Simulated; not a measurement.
# Gaps and volumes of ordered In(N,Sb) (wurtzite)

Small ordered supercells, each relaxed with r2SCAN; x is the share of Sb. They stand for particular orderings, not for the random alloy. The cells were built from prototypes, so some may not be known phases; spin polarisation is off.

In4SbN3 (Cm, 8 atoms):
Space group Cm (No. 8). a = 14.313 Å, b = 3.663 Å, c = 6.713 Å, α = 90.00°, β = 117.13°, γ = 90.00°
```csv
atom,site,symmetry,x,y,z
N,2a,m,0.9834,0.0000,0.3209
N,2a,m,0.7515,0.5000,0.9020
In,2a,m,0.8110,0.0000,0.0997
In,2a,m,0.5671,0.5000,0.7289
N,2a,m,0.5164,0.0000,0.8533
Sb,2a,m,0.7417,0.0000,0.4066
In,2a,m,0.8476,0.5000,0.7242
In,2a,m,0.5314,0.0000,0.2143
```

In2SbN (P3m1, 4 atoms):
Space group P3m1 (No. 156). a = 3.923 Å, b = 3.923 Å, c = 7.180 Å, α = 90.00°, β = 90.00°, γ = 120.00°
```json
{"atom": "N", "site": "1c", "symmetry": "3m.", "x": "0.6667", "y": "0.3333", "z": "0.0006"}
{"atom": "Sb", "site": "1b", "symmetry": "3m.", "x": "0.3333", "y": "0.6667", "z": "0.4789"}
{"atom": "In", "site": "1c", "symmetry": "3m.", "x": "0.6667", "y": "0.3333", "z": "0.7007"}
{"atom": "In", "site": "1b", "symmetry": "3m.", "x": "0.3333", "y": "0.6667", "z": "0.0699"}
```

In4Sb3N (Pm, 8 atoms):
Space group Pm (No. 6). a = 7.145 Å, b = 4.278 Å, c = 7.648 Å, α = 90.00°, β = 90.58°, γ = 90.00°
```json
{"atom": "N", "site": "1a", "symmetry": "m", "x": "0.9924", "y": "0.0000", "z": "0.3348"}
{"atom": "Sb", "site": "1b", "symmetry": "m", "x": "0.0022", "y": "0.5000", "z": "0.8408"}
{"atom": "Sb", "site": "1b", "symmetry": "m", "x": "0.4972", "y": "0.5000", "z": "0.1857"}
{"atom": "Sb", "site": "1a", "symmetry": "m", "x": "0.5099", "y": "0.0000", "z": "0.6388"}
{"atom": "In", "site": "1a", "symmetry": "m", "x": "0.2969", "y": "0.0000", "z": "0.3301"}
{"atom": "In", "site": "1b", "symmetry": "m", "x": "0.3939", "y": "0.5000", "z": "0.8386"}
{"atom": "In", "site": "1b", "symmetry": "m", "x": "0.9037", "y": "0.5000", "z": "0.2212"}
{"atom": "In", "site": "1a", "symmetry": "m", "x": "0.9039", "y": "0.0000", "z": "0.6101"}
```

In4Sb3N (Cm, 8 atoms):
Space group Cm (No. 8). a = 16.192 Å, b = 4.325 Å, c = 7.484 Å, α = 90.00°, β = 116.73°, γ = 90.00°
```csv
atom,site,symmetry,x,y,z
N,2a,m,0.9989,0.0000,0.6531
Sb,2a,m,0.7573,0.5000,0.5911
In,2a,m,0.8465,0.0000,0.5104
In,2a,m,0.5572,0.5000,0.4366
Sb,2a,m,0.5048,0.0000,0.1683
Sb,2a,m,0.7329,0.0000,0.0815
In,2a,m,0.8154,0.5000,0.9983
In,2a,m,0.5369,0.0000,0.8107
```

d is direct, i indirect.

| cell | x | volume (Å³/atom) | gap, PBE (eV) | gap, r2SCAN (eV) |
| --- | --- | --- | --- | --- |
| In4SbN3 (Cm, 8 atoms) | 0.250 | 19.58 | none (overlap 1.00) | none (overlap 1.15) |
| In2SbN (P3m1, 4 atoms) | 0.500 | 23.92 | none (overlap 1.31) | none (overlap 1.32) |
| In4Sb3N (Pm, 8 atoms) | 0.750 | 29.22 | none (overlap 0.20) | none (overlap 0.25) |
| In4Sb3N (Cm, 8 atoms) | 0.750 | 29.26 | none (overlap 0.46) | none (overlap 0.38) |

Q: Which of the orderings at x = 0.750 has the lowest r2SCAN energy?

A: In4Sb3N (Pm, 8 atoms); above it In4Sb3N (Cm, 8 atoms) by 39 meV an atom.

Spin-orbit coupling is left out, which matters wherever the heavy atoms make up the band edges.

Where bands overlap the cell is a metal at that level, and these k meshes limit energies, forces and stress.

Wall time of the runs with 4 to 8 atoms in the input: PBE band structure (4 runs), 25 to 37 s each; r2SCAN single point (4 runs), 43 to 55 s each; PBE relaxation (4 runs), 2.4 to 4.8 min each; r2SCAN relaxation (4 runs), 1.7 to 4.5 min each. They ran on 2 to 4 threads of various AMD EPYC and Arm Neoverse processors. Launch command of the longest: `dft run input.yaml --threads 4 --pin off --max-ram 6451MiB --backend cpu --events-out ev --progress --plain --runs-dir out`. Each time covers all that its run computed. The hosts were shared, so the times are rough. The program was a development build.
